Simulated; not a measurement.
# YbB2 in the AlB2-type structure

**The experiment.** The Crystallography Open Database holds a cell as deposited of hexagonal YbB2 (space group P6/mmm), temperature not stated (1974): a, c = 3.250, 3.732 Å, 11.38 Å³/atom.

Method: PBE, scalar-relativistic; no spin polarisation; PAW, 420 eV, 12×12×10 k-mesh, Gaussian smearing of 0.05 eV; PAW files: the program's generated set soft_2.

```yaml
crystal:
  lattice:
    - [3.22943, 0.00000, 0.00000]
    - [-1.61471, 2.79676, 0.00000]
    - [0.00000, 0.00000, 3.84631]
  atoms:
    - { symbol: Yb, position: [0.00000, 0.00000, 0.00000] }
    - { symbol: B, position: [0.33333, 0.66667, 0.50000] }
    - { symbol: B, position: [0.66667, 0.33333, 0.50000] }
```

The start was a prototype's sites filled with these elements; the Crystallography Open Database holds the compound in this structure.

The geometry was relaxed with PBE and stays fixed; the gap of the first row includes a band path, the others are on their meshes. A negative pressure means that the level wants a smaller cell.

```csv
level,k-mesh,gap (eV),P (GPa),f electrons (Löwdin),rough cost (core-min)
PBE,12×12×10,metal,0.0,13.54,–
```

(1) One more run on this cell gave a gap of zero (metallic), a pressure of -4.7 GPa. Which level was it?
A. PBE with spin–orbit coupling (12×12×10)
B. LDA (12×12×10)
C. r²SCAN (12×12×10, 500 eV)
D. PBEsol (12×12×10)

(2) One more run on this cell gave a gap of zero (metallic), a pressure of -0.5 GPa. Which level was it?
A. LDA (12×12×10)
B. r²SCAN (12×12×10, 500 eV)
C. PBEsol (12×12×10)
D. PBE with spin–orbit coupling (12×12×10)

Answers:

(1) D.

(2) B.

The levels offered and not asked for:
```
                       level    k-mesh  gap (eV)  P (GPa)  f electrons (Löwdin)  rough cost (core-min)
PBE with spin–orbit coupling  12×12×10     metal     -1.1                 13.46                    1.1
                         LDA  12×12×10     metal     -9.0                 13.55                    0.1
```

**Reading the ladder.**

To first order a pressure P at this geometry moves the equilibrium volume by ΔV/V ≈ P/B0, with B0 = 144 GPa from PBE's equation of state: PBE with spin–orbit coupling −1.08/144.4 = −0.8 %, about 11.5 Å³/atom; r²SCAN −0.45/144.4 = −0.3 %, about 11.5 Å³/atom; PBEsol −4.66/144.4 = −3.2 %, about 11.2 Å³/atom; LDA −9.02/144.4 = −6.2 %, about 10.9 Å³/atom (from 11.58). These are estimates, not relaxations, and those over 6 % overshoot where the cell shrinks, since it stiffens.

The database's cell has 11.38 Å³/atom; among these estimates PBE with spin–orbit coupling comes closest.

The pressures rise from LDA over PBEsol to PBE. The gradient terms favour an uneven density and so weaken the binding; PBEsol's are smaller than PBE's, and LDA has none.

**Comparison.** The computed cell (3.229, 3.846 Å, 11.58 Å³/atom) differs from the database's by +1.8 % in volume, about +0.6 % in length. The axes miss by −0.6 %, +3.1 %, so errors cancel in the volume. PBE usually overestimates volumes by a few per cent.

Without a U the 4f levels of Yb lie too near the Fermi level, so their share of the states there, and what hangs on it, is overstated. Spin polarisation wasn't allowed in this run, so with an open shell this may not be the ground state.

Pressures are a third of the stress tensor's trace; costs are rough, on shared cores (Arm Neoverse V1).

The misfit in shape says more than the volume: the cell is slightly short along a but 3.1 % too long along c. Covalent bonds within the boron honeycomb make the plane stiff, while the spacing of the layers responds more readily to the size of the ytterbium ion. YbB2 is known as a nearly trivalent local-moment compound, whereas the f count of 13.54 suggests too much divalent character. A band description that spreads the f hole over partly filled states is the likely cause, and the larger ion it implies may lengthen c, alongside PBE's general underbinding.

Spin–orbit coupling fits this picture: it raises the upper 4f branch, which probably loses some charge to the conduction states, so the count falls to 13.46 and the cell tends to shrink. LDA leaves the count almost unchanged, so its much stronger pull inwards reflects overall binding rather than a valence change. Löwdin populations depend on the projection, however, and don't measure the valence itself.
